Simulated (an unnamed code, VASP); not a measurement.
ZnS: VASP beside the unnamed code

INCAR

```
ALGO     = Fast           # electronic algorithm
DIPOL    = 0.5 0.5 0.500
EDIFF    = 1E-6           # SCF threshold, eV
EDIFFG   = -0.01          # ionic threshold
ENCUT    = 520            # plane-wave cutoff, eV
GGA      = PE             # functional
IBRION   = 2              # ionic algorithm
IDIPOL   = 3            
ISIF     = 2              # what is computed and relaxed
ISMEAR   = 0              # smearing method
IVDW     = 12             # dispersion correction
LASPH    = True           # aspherical terms in the spheres
LCHARG   = False          # write CHGCAR
LDIPOL   = True         
LREAL    = False          # projectors in reciprocal space
LWAVE    = False          # write WAVECAR
NELM     = 100            # most SCF steps
NSW      = 60             # ionic steps
PREC     = Accurate       # precision mode
SIGMA    = 0.02           # smearing width, eV
```

File KPOINTS:

```
k-points
0
Gamma
  9 9 1
```

The input POSCAR:

```
ZnS
1.0
    3.9472802217      0.0000000000      0.0000000000
   -1.9736401109      3.3514166155      0.0000000000
    0.0000000000      0.0000000000     28.0000000000
Zn S
1 1
Direct
    0.3333333333      0.6666666667      0.5000325647
    0.6666666667      0.3333333333      0.4999674353
```

Input for the unnamed code:

```yaml
crystal:
  lattice:
    - [3.9472802217, 0.0, 0.0]
    - [-1.9736401109, 3.3514166155, 0.0]
    - [0.0, 0.0, 28.0]
  atoms:
    - { symbol: Zn, position: [0.3333333333, 0.6666666667, 0.5000325647] }
    - { symbol: S, position: [0.6666666667, 0.3333333333, 0.4999674353] }
  periodic: [true, true, false]
basis:
  ecutwfc: 420
kpoints:
  mp_grid: { grid: [9, 9, 1] }
  band_path:
    path:
      - [0, 0, 0]
      - [0.5, 0, 0]
      - [0.333333333333, 0.333333333333, 0]
      - [0, 0, 0]
    npoints: 8
hamiltonian:
  xc: pbe
  dispersion: d3bj
scf:
  occupations: { method: gaussian, width: 0.02 }
output:
  forces: true
  stress: true
  eigenvalues: true
relax:
  adjacent_minimum: "off"
  f_tol: 0.01
  max_steps: 40
```

Change from the starting cell: strain along x +0.020, atoms relaxed.

Alike in both runs: task relaxation of the atoms; functional PBE; dispersion D3(BJ); k mesh 9 × 9 × 1; occupations gaussian, width 0.02 eV; no spin polarisation.

|  | VASP | unnamed code |
| --- | --- | --- |
| version | VASP 6.6.1 | unnamed code |
| potentials or method | VASP PAW PBE potentials, release 64 (Zn, S) | scalar-relativistic, plane waves, PAW |
| plane-wave cutoff (eV) | 520 | 420 |
| valence electrons in the cell | 18 | 18 |

|  | VASP | unnamed code | unnamed code less VASP |
| --- | --- | --- | --- |
| gap on the k mesh at the Fermi level, each at its own relaxed structure (eV) | 2.42 | 2.41 | -0.004 |

The unnamed code warned: «stress_scf_threshold_loose».
